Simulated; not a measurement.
# C started on a S site next to S started in the widest void in chalcopyrite AgInS2, 65 atoms, charge 0

All numbers come from an electronic-structure code (PAW, plane waves, no spin–orbit coupling) at the single k point (¼, ¼, ¼) without its symmetry partners. The atoms were relaxed with PBEsol in a fixed cell; other functionals are single points on those atoms unless said otherwise. The valence top and gap of the host come from the perfect supercell at Γ, which can miss a band edge that doesn't fold there, PBEsol gap 0.24 eV, HSE06 gap 1.42 eV, r²SCAN gap 0.75 eV.

Cell: a = 11.606 Å, b = 11.606 Å, c = 11.327 Å, α = 90.00°, β = 90.00°, γ = 90.00°.

Nearest atoms after relaxation, from the placed atom (for vacancies from the middle of the vacant sites): S at 1.66 Å, In at 2.18 Å, In at 2.19 Å, Ag at 2.61 Å.

Chemical potentials μ are those of reference phases of the elements at zero temperature by the same functional (the usual solids, diamond for C, grey Sn, and the molecules H2, N2, O2, F2, Cl2, Br2 and S8).

```tsv
functional	E(defect) − E(host) − Σ nμ + q·E_VBM (eV)	monopole (eV)	alignment (eV)	formation energy at E_F = VBM (eV)	moment (μB)	wall time, shared host
PBEsol	3.69	0.00	0.00	3.69	0 (no spin)	61 s on NVIDIA GB300 (relaxation)
```

Problem. Estimate the formation energy and moment that HSE06 gives on these atoms.

Solution. 4.23 eV at E_F = VBM, moment 0 (no spin). r²SCAN gives 3.87 eV.

HSE06 one-electron levels near the gap (the ten most localised at most), from the host's valence top:

| level (eV) | spin | filling | atoms sharing it | element of the atom with most weight |
| --- | --- | --- | --- | --- |
| -0.17 | both | 2.00 | 46.4 | spread |
| 0.20 | both | 2.00 | 5.3 | S |

r²SCAN one-electron levels near the gap (the ten most localised at most), from the host's valence top:

```
level (eV)  spin  filling  atoms sharing it  element of the atom with most weight
     -0.16  both     2.00              45.3                                spread
      0.16  both     2.00               5.4                                     S
```

All elements are taken at their own reference at once; growth conditions shift these energies, within the limits that competing phases set.

One k point and a cell of this size can leave errors of several tenths of an eV in such numbers.
